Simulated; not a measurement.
All numbers below come from DFT PBE, scalar-relativistic, plane waves, PAW. Settings: cutoff 420 eV, Γ-centred meshes spaced at most about 0.3 Å⁻¹, and about 0.25 Å⁻¹ or finer for metals (2π included), Gaussian smearing. No spin polarisation.

All energies are static (0 K, no zero-point motion).

Compare these two cells of Si₂IrPd₂, each relaxed at this level.

A.

```xyz
5
Lattice="4.0284 0.0000 0.0000 -2.0142 3.4887 0.0000 0.0000 0.0000 5.3307" Properties=species:S:1:pos:R:3 pbc="T T T"
Si    0.0000    2.3258    1.0013
Si    2.0142    1.1629    4.3294
Pd    0.0000    2.3258    3.5279
Pd    2.0142    1.1629    1.8027
Ir    0.0000    0.0000    0.0000
```

B.

```xyz
5
Lattice="3.8045 0.0000 0.0000 0.0000 3.8045 0.0000 0.0000 0.0000 5.3467" Properties=species:S:1:pos:R:3 pbc="T T T"
Si    0.0000    1.9023    2.6733
Si    1.9023    0.0000    2.6733
Pd    1.9023    1.9023    1.2560
Pd    1.9023    1.9023    4.0907
Ir    0.0000    0.0000    0.0000
```

Task: Which form is favoured at zero pressure, and by what margin per atom?

Result: A is lower, by 0.75 eV/atom. A has space group P-3m1 (No. 164), 15.0 Å³/atom and no gap on its mesh; B has space group P4/mmm (No. 123), 15.5 Å³/atom and no gap. Counting Si atoms around Ir and Pd (those within 1.25 times the shortest such distance or 1.15 times the sum of covalent radii, 1.27 where that leaves under three; a plus sign parts nearer from farther groups; the shortest distance is added where it exceeds 1.18 times the sum of covalent radii), A has Pd 4+1, Ir 6 and B has Pd 4, Ir 8 from 3.3 Å. The denser one is the lower, and pressure would at first widen the difference. Both come from invented guesses.

These runs have no spin–orbit coupling, which can matter for Ir. Cells relaxed within their symmetry can be saddle points.
